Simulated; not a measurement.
Computed with DFT PBE, scalar-relativistic, plane waves, PAW. All cells share a 420 eV cutoff and Γ-centred k meshes spaced at most about 0.3 Å⁻¹ (about 0.25 or finer for metals, 2π included). No spin polarisation in the final relaxations.

Temperature and zero-point effects are left out. All come from trial cells, and lower structures may exist.

Problem. These unrelaxed guesses for ZrH₂Br are each relaxed within their symmetry. Order them by the energy at which they end, lowest first.
1.

```xyz
8
Lattice="1.6915 -3.4928 0.0000 1.6915 3.4928 0.0000 0.0000 0.0000 10.6289" Properties=species:S:1:pos:R:3 pbc="T T T"
Zr    0.0000    0.0000    5.3144
Zr    0.0000    0.0000    0.0000
H     1.6915   -0.8201    9.3693
H     1.6915    0.8201    4.0549
H     1.6915    0.8201    1.2595
H     1.6915   -0.8201    6.5740
Br    1.6915   -0.7761    7.9716
Br    1.6915    0.7761    2.6572
```

2.

```xyz
8
Lattice="3.0566 0.0000 0.0000 -1.5283 2.6471 0.0000 0.0000 0.0000 13.3520" Properties=species:S:1:pos:R:3 pbc="T T T"
Zr    0.0000    1.7647   10.0140
Zr    1.5283    0.8824    3.3380
H     0.0000    1.7647    1.1423
H     1.5283    0.8824    7.8183
H     1.5283    0.8824   12.2098
H     0.0000    1.7647    5.5338
Br    0.0000    0.0000    6.6760
Br    0.0000    0.0000    0.0000
```

3.

```xyz
8
Lattice="3.3416 0.0000 0.0000 -1.6708 2.8939 0.0000 0.0000 0.0000 11.8106" Properties=species:S:1:pos:R:3 pbc="T T T"
Zr    1.6708    0.9646    8.7441
Zr    0.0000    1.9293    2.8388
H     1.6708    0.9646    4.5251
H     0.0000    0.0000    7.2971
H     0.0000    0.0000    1.3918
H     0.0000    1.9293   10.4304
Br    1.6708    0.9646   11.8072
Br    0.0000    1.9293    5.9019
```

4.

```xyz
4
Lattice="3.5619 0.0000 0.0000 -1.7810 3.0847 0.0000 0.0000 0.0000 6.1219" Properties=species:S:1:pos:R:3 pbc="T T T"
Zr    0.0000    0.0000    0.0000
H     0.0000    2.0565    1.4609
H     1.7810    1.0282    4.6610
Br    0.0000    0.0000    3.0610
```

Solution. 4 (ends in P6/mmm, 0 meV/atom), 3 (ends in P6_3mc, 40 meV/atom), 1 (ends in Cmcm, 142 meV/atom), 2 (ends in P6_3/mmc, 0.44 eV/atom).

In P6/mmm an odd number of electrons in the primitive cell allows no gap without spin; a larger cell or a magnetic state could open one. With hydrogen, zero-point motion can shift such differences by 10 meV/atom or more. A magnetic state wasn't ruled out in cells without spin, among them P6_3/mmc. Cells relaxed within their symmetry can be saddle points. Some candidate types were left out of the draw beforehand, so a known form may be missing.

Time and hardware: 4 of the runs behind this (PBE cell relaxation; inputs of 4 to 8 atoms) needed 26 to 62 s of wall time each, on one thread of Intel Xeon 6975P-C (Granite Rapids). Launch command: `dft run input.yaml --threads 1 --pin off --max-ram 2560MiB --backend cpu --events-out ev --progress --plain --runs-dir out`. The hosts were shared, so the times are rough. The program was a development build.
